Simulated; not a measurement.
# Calculated with an electronic-structure code: YPb3, settings compared

The input file (plane waves):

```yaml
crystal:
  lattice:
    - [4.90279968, -0.02938156, -4.81095993]
    - [-0.03051858, 4.83443507, -0.00113702]
    - [4.98802047, -0.0316556, 4.89617971]
  atoms:
    - { symbol: Pb, position: [0.255111, 0.447106, 0.693362] }
    - { symbol: Pb, position: [0.765595, 0.50975, 0.194834] }
    - { symbol: Pb, position: [0.983252, 0.005534, 0.475562] }
    - { symbol: Pb, position: [0.541593, 0.93754, 0.040165] }
    - { symbol: Pb, position: [0.205169, 0.530156, 0.234826] }
    - { symbol: Pb, position: [0.728684, 0.563606, 0.723861] }
    - { symbol: "Y", position: [0.995006, 0.068893, 0.038947] }
    - { symbol: "Y", position: [0.503094, 0.020415, 0.48639] }
kpoints:
  mp_grid: { grid: [3, 4, 3], shift: [0.0, 0.5, 0.5] }
magnetization:
  spin_polarized: false
scf:
  occupations: { method: cold, width: 0.0207 }
hamiltonian:
  pseudopotentials: { kind: paw }
  xc: r2scan
basis:
  ecutwfc: 500
output:
  forces: true
  stress: true
  eigenvalues: true
```

Run with:

```bash
dft run input.yaml --threads 1 --pin off --max-ram 2560MiB --backend cpu --events-out ev --progress --plain --runs-dir out
```

Origin of the cell: a known structure type with other elements, at an estimated volume, so it need not be a known compound.

Output of this run (shortened):

```
SCF iter   1: F=—  HF=-79245.362599 eV  Δρ=8.02e-3  dr2=2.74e-1  dr2_τ=3.94e-2  defer=2
SCF iter   2: F=—  HF=-79245.425352 eV  S|Δr|=    0.00e0  Δρ=3.09e-3  dr2=2.82e-2  dr2_τ=2.86e-3  defer=81
SCF iter   3: F=—  HF=-79245.427455 eV  S|Δr|=    0.00e0  Δρ=1.11e-3  dr2=3.20e-3  dr2_τ=1.06e-4  defer=81
SCF iter   4: F=—  HF=-79245.428940 eV  S|Δr|=    0.00e0  Δρ=3.01e-4  dr2=3.76e-4  dr2_τ=9.24e-6  defer=81
SCF iter   5: F=—  HF=-79245.429066 eV  S|Δr|=    0.00e0  Δρ=7.46e-5  dr2=2.65e-5  dr2_τ=3.22e-6  defer=81
SCF iter   6: F=—  HF=-79245.429055 eV  S|Δr|=    0.00e0  Δρ=3.99e-5  dr2=7.47e-6  dr2_τ=8.15e-8  defer=81
SCF iter   7: F=—  HF=-79245.429057 eV  S|Δr|=    0.00e0  Δρ=9.27e-6  dr2=3.68e-7  dr2_τ=1.12e-8  defer=81
SCF iter   8: F=-79245.429057 eV  HF=-79245.429057 eV  S|Δr|=    0.00e0  Δρ=3.43e-6  dr2=3.26e-8  dr2_τ=5.47e-10
SCF 1 converged in 8 iterations: F = -79245.429057 eV  dr2 = 3.26e-8
SCF converged after 8 iterations
Stability not checked: this state was not tested for a lower state beside it, because cold or Methfessel-Paxton smearing, or corrected tetrahedra, fill the levels in a way that the test cannot read (fill_not_monotonic; […]
Free energy (F): -79245.429057 eV
Harris-Foulkes:  -79245.429057 eV  (|F-HF|=1.60e-8)
Internal energy: -79245.428283 eV  (E = F + TS)
E sigma→0 (E₀):  -79245.428799 eV
Entropy (-TS):   -0.000774 eV (-0.097 meV/atom)
Fermi energy:    11.580426 eV
--- Per-component energies (eV) ---
  E_band       = -457.157718
  E_kinetic    = 2359.032085
  E_local      = -7540.172763  (includes V_loc(G=0)·N_el)
  E_nonlocal   = 2202.059583
  E_hartree    = 2967.171676
  E_xc         = -1586.020929
  E_vxc        = -1318.415622  (∫ρ·V_xc dr)
  E_paw        = -68299.355441  (= ΣΔE_a)
  E_vpaw       = -2183.301770  (= ΣTr[D̂ρ^β])
  E_aug_tail   = 0.000121  (compensation charges beyond the density's cutoff)
  E_vtau       = 89.292110  (kinetic-family band-sum trace: ∫τ·v_τ [+ j·A + Jᵃ·Aᵃ] dr)
  E_ewald      = -9353.627723
  E_core_change = 5.485108  (= ΣΔE_core)
  E_smearing   = -0.000774  (= −TS)
  Σ components = -79245.429057   (vs F -79245.429057, Δ=0.00e0)
[… 4 lines left out …]
  atom   4  Pb    -2.089004     1.299345     0.232696
  atom   5  Pb     1.417488     0.394652    -0.862011
  atom   6  Pb     0.363287    -0.671124    -0.328480
  atom   7  Y     -0.800326    -1.172550    -2.218129
  atom   8  Y     -0.192268    -0.418277    -0.178445
  max |Σ_I F_I| component: 1.11e-5 eV/Å
--- Stress (GPa, compression-positive) ---
        4.313364      -0.209666      -0.069074
       -0.209666       5.948298       1.311627
       -0.069074       1.311627       3.702015
  P = ⅓ Tr σ = 4.6546 GPa (46.546 kbar)
```

The same input was run again with these changes:

1. `hamiltonian.hubbard` default → { sites: [{ species: "Y", l: d, u_eff: 5.0 }], double_counting: fll }; `scf.occupations.method` cold → methfessel_paxton; `scf.occupations.width` 0.0207 → 0.025
2. `basis.ecutwfc` 500 → "500 eV"; `scf.occupations.width` 0.0207 → 0.005
3. `hamiltonian.xc` r2scan → revpbe; `basis.ecutwfc` 500 → "58.8 Ry"
4. `hamiltonian.pseudopotentials` { kind: paw } → { kind: nc, accuracy: standard }

```
 run        end  SCF iterations  P (GPa)  max force component (eV/Å)  moment (μB)  ΔE(σ→0) (meV/atom)
base  converged               8     4.65                       2.218            –                   0
   1  converged              11     8.53                       2.710            –                   –
   2  converged               9     4.66                       2.203            –                0.01
   3  converged               8     6.97                       2.296            –                   –
   4  converged              10     3.55                       2.065            –                   –
```

Energies are compared only where functional, datasets, charge and starting cell are the same.

Caveats of the base run: no spin-orbit coupling, though heavy elements are present; the k mesh is coarse if the cell is a metal.

Run 3: forces of this functional can be a tenth off on datasets made under PBE.
Run 4: the cutoff lies below the datasets' advice; the norm-conserving files were made for PBE, not for this functional.

The base run ran for 41 s on 1 thread of Intel(R) Xeon(R) Platinum 8375C CPU @ 2.90GHz (Ice Lake), with other jobs on the host, peak memory 0.95 GiB, from the program's own first density.
